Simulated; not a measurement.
**MgO: a single-point run**

Wanted: a converged single-point run for MgO, and a check of what comes out. The structure is shown as the input types it. The cell is built on a prototype (CsCl type) and needn't be the phase found in nature.

Computed with an electronic-structure code (density functional or hybrid calculation with the settings of its input, plane waves, unless a step's input says otherwise).

1 further run of the same task is left out (it didn't finish).

## Step 1: Starting point

Symmetry: Pm-3m, No. 221, cubic system. The conventional cell has a = 2.623 Å, b = 2.623 Å, c = 2.623 Å, α = 90.00°, β = 90.00°, γ = 90.00°. Mg (site symmetry m-3m) is surrounded by 8 O at 2.27 Å. O (site symmetry m-3m) has 8 Mg at 2.27 Å as nearest neighbours.

Coordinates:

```
CELL_PARAMETERS angstrom
2.62335 0.00000 0.00000
0.00000 2.62335 0.00000
0.00000 0.00000 2.62335
ATOMIC_POSITIONS crystal
Mg 0.00000 0.00000 0.00000
O 0.50000 0.50000 0.50000
```

## Step 2: The run

The input, input.yaml:

```yaml
crystal:
  lattice:
    - [2.6233491278, 0.0, 0.0]
    - [0.0, 2.6233491278, 0.0]
    - [0.0, 0.0, 2.6233491278]
  atoms:
    - { symbol: Mg, position: [0.0, 0.0, 0.0] }
    - { symbol: O, position: [0.5, 0.5, 0.5] }
kpoints:
  mp_grid: { grid: [6, 6, 6] }
hamiltonian:
  xc: r2scan
scf:
  occupations: { method: methfessel_paxton, width: 4 }
  n_extra_bands: 4
output:
  forces: true
  stress: true
  eigenvalues: true
```

Launch:

```bash
> dft run input.yaml --threads 4 --pin off --max-ram 3686MiB --backend cpu --events-out ev --progress --plain --runs-dir out
```

Q: Will this input give a usable result? If not, why, and what should change?

The program finished normally. That alone doesn't make the input a sound one.

In the input, scf.occupations.width is 4. The width is far wider than usual, so occupations near the Fermi level are blurred and the entropy term grows.

Run again and compare: set scf.occupations.width to 0.2.

Of two timed runs behind this (inputs of 2 atoms), the shorter needed 3.2 s of wall time and the longer 3.7 s, on 4 threads of Intel Xeon at 2.5 GHz (Skylake/Cascade Lake). The hosts were shared with other jobs. The program was a development build.
